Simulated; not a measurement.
# Ti₂RuO₆ (C2/m) at 2 levels of theory

One geometry, relaxed with PBE; plane waves with PAW potentials, scalar-relativistic. Collinear spin, ending at 1.7 μB a primitive cell. +U rows take U_eff Ti 4.00 eV on the d shells. Gaps are the least over mesh and band path; pressure is positive in compression.

```
CELL_PARAMETERS angstrom
7.20584 -1.48643 0.00586
7.20584 1.48643 0.00586
-0.15573 0.00000 4.78119
ATOMIC_POSITIONS crystal
Ti 0.34108 0.34108 0.98723
Ti 0.65892 0.65892 0.01277
Ru 0.00000 0.00000 0.50000
O 0.43711 0.43711 0.69709
O 0.77712 0.77712 0.80298
O 0.09955 0.09955 0.80125
O 0.90045 0.90045 0.19875
O 0.22288 0.22288 0.19702
O 0.56289 0.56289 0.30291
```

```
level  cutoff (eV)   k mesh  gap (eV)  pressure (GPa)  largest moment (μB)
  PBE          420  12×12×8         0             0.0                 0.94
```

Problem. What comes out on the same cell with PBE+U?

Solution.
| level | cutoff (eV) | k mesh | gap (eV) | pressure (GPa) | largest moment (μB) |
| --- | --- | --- | --- | --- | --- |
| PBE+U | 420 | 12×12×8 | 0 | 2.5 | 0.98 |

The state reached may not be the lowest one.

The structure comes from a generated guess; another structure or a mixture of phases may lie lower.

Time and hardware: 3 of the runs behind this (inputs of 9 atoms) needed 3 to 7.6 min of wall time each, on 4 threads of Intel Xeon at 2.7 GHz. For example: PBE+U single point, 4.4 min; PBE cell relaxation, 7.6 min. The times give a sense of scale, and aren't a controlled comparison. The hosts were shared with other jobs. The program was a development build.
